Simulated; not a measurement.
All numbers below come from an electronic-structure code, DFT PBE, scalar-relativistic, plane waves, PAW. All cells share a 420 eV cutoff and Γ-centred k meshes spaced at most about 0.3 Å⁻¹ (about 0.25 or finer for metals, 2π included). No spin polarisation.

Temperature and zero-point effects are left out.

Problem. Order these relaxed structures of Al₂Cl by energy, lowest first, with the energy over the lowest of them.
A.

```
Al Cl
1.0
     6.49881    0.00000    0.00000
    -3.24940    5.62813    0.00000
     0.00000    0.00000    5.57269
Al Cl
6 3
Direct
  0.15556 0.84444 0.83333
  0.31112 0.15556 0.16667
  0.15556 0.31112 0.50000
  0.84444 0.15556 0.83333
  0.68888 0.84444 0.16667
  0.84444 0.68888 0.50000
  0.50000 0.50000 0.83333
  0.00000 0.50000 0.16667
  0.50000 0.00000 0.50000
```

B.

```
Al Cl
1.0
     0.00000    4.03410    4.03410
     4.03410    0.00000    4.03410
     4.03410    4.03410    0.00000
Al Cl
4 2
Direct
  0.62500 0.62500 0.62500
  0.12500 0.62500 0.62500
  0.62500 0.12500 0.62500
  0.62500 0.62500 0.12500
  0.00000 0.00000 0.00000
  0.25000 0.25000 0.25000
```

C.

```
Al Cl
1.0
     3.05789    0.00000    0.00000
     0.00000    3.05789    0.00000
     0.00000    0.00000    6.92490
Al Cl
2 1
Cartesian
  1.5289 1.5289 2.0752
  1.5289 1.5289 4.8497
  0.0000 0.0000 0.0000
```

Solution. A (0 meV/atom), B (99 meV/atom), C (148 meV/atom). Forms: A P6_222; B Fd-3m; C P4/mmm. Counting Cl atoms around Al (those within 1.25 times the shortest such distance or 1.15 times the sum of covalent radii; the shortest distance is added where it is long for a bond): A has Al 2 from 2.7 Å; B has Al 6 from 3.3 Å; C has Al 4 from 3.0 Å. All come from invented guesses. The lowest form computed isn't among them: it has space group P4/nmm (No. 129), 20.1 Å³/atom and lies 268 meV/atom below the best shown.

In P6_222, P4/mmm an odd number of electrons in the primitive cell allows no gap without spin; a larger cell or a magnetic state could open one. Cells relaxed within their symmetry can be saddle points. Some structure types and database cells were kept out of the candidates from the start, so a known form may be missing.
